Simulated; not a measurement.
**Structure search: one Tl₂Zn candidate**

Method: DFT PBE, scalar-relativistic, plane waves, PAW. Cutoff 420 eV, Gaussian smearing, Γ-centred meshes. Cell and atoms relax first on a coarse mesh, the cell is then made exact in the group found at 0.06 to 0.08 Å, and last on a converged mesh; the steps can't lower the symmetry of their start. No spin polarisation.

Recipe of this trial structure of Tl₂Zn: species swapped into a database cell of Gd2Tl (P6_3/mmc, No. 194), with Tl on the Gd sites and Zn on the Tl sites. The dimensions are guesses.

```yaml
crystal:
  lattice:
    - [5.22672, 0.00000, 0.00000]
    - [-2.61336, 4.52647, 0.00000]
    - [0.00000, 0.00000, 6.52009]
  atoms:
    - { symbol: Zn, position: [0.33333, 0.66667, 0.25000] }
    - { symbol: Zn, position: [0.66667, 0.33333, 0.75000] }
    - { symbol: Tl, position: [0.33333, 0.66667, 0.75000] }
    - { symbol: Tl, position: [0.66667, 0.33333, 0.25000] }
    - { symbol: Tl, position: [0.00000, 0.00000, 0.00000] }
    - { symbol: Tl, position: [0.00000, 0.00000, 0.50000] }
```

Formation energies are uncorrected and refer to the elements' standard structures at the same level.

Task: Describe the relaxed structure.

Result: The symmetry stays P6_3/mmc (No. 194). The end has the Ni2In type. The volume per atom grows by 5.7 %, from 25.7 to 27.2 Å³. The shortest distance goes from 3.02 Å (Tl–Zn) to 3.05 Å (Tl–Zn). Conventional cell: a = 5.289 Å, c = 6.729 Å. Zn has 3 Tl at 3.05 Å and 8 Tl at 3.36–3.49 Å; Tl on a site of symmetry -6m2 is surrounded by 3 Zn at 3.05 Å, 2 Zn at 3.36 Å and 6 Tl at 3.49 Å; Tl on a site of symmetry -3m has 8 Tl at 3.36–3.49 Å and 6 Zn at 3.49 Å.

```
Zn Tl
1.0
     5.28882    0.00000    0.00000
    -2.64441    4.58025    0.00000
     0.00000    0.00000    6.72934
Zn Tl
2 4
Cartesian
  0.0000 3.0535 1.6823
  2.6444 1.5268 5.0470
  0.0000 3.0535 5.0470
  2.6444 1.5268 1.6823
  0.0000 0.0000 0.0000
  0.0000 0.0000 3.3647
```

Task: Give its energy and gap.

Result:

* Formation energy: +0.16 eV/atom
* Gap on the 6×6×6 mesh of the 6-atom cell: 0 eV (a metal)

It can't be a ground state, since the elements alone are lower.

The last run used Gaussian smearing of 0.10 eV. Spin–orbit coupling, which can matter for Tl, is left out. Symmetry constrained the relaxation, so the result can be a saddle point. Another cell of the same search, in P-1, lies 87 meV/atom lower, so this cell isn't the stable form at this level.

Cost: 3 of the runs behind this (PBE cell relaxation; inputs of 6 to 12 atoms) took 7.2 s to 6.3 min of wall time each, on 1 to 4 threads of Intel Xeon 6975P-C (Granite Rapids). Launch command of the longest: `dft run input.yaml --threads 4 --pin off --max-ram 10240MiB --backend cpu --events-out ev --progress --plain --runs-dir out`. The hosts were shared, and the program was a development build.
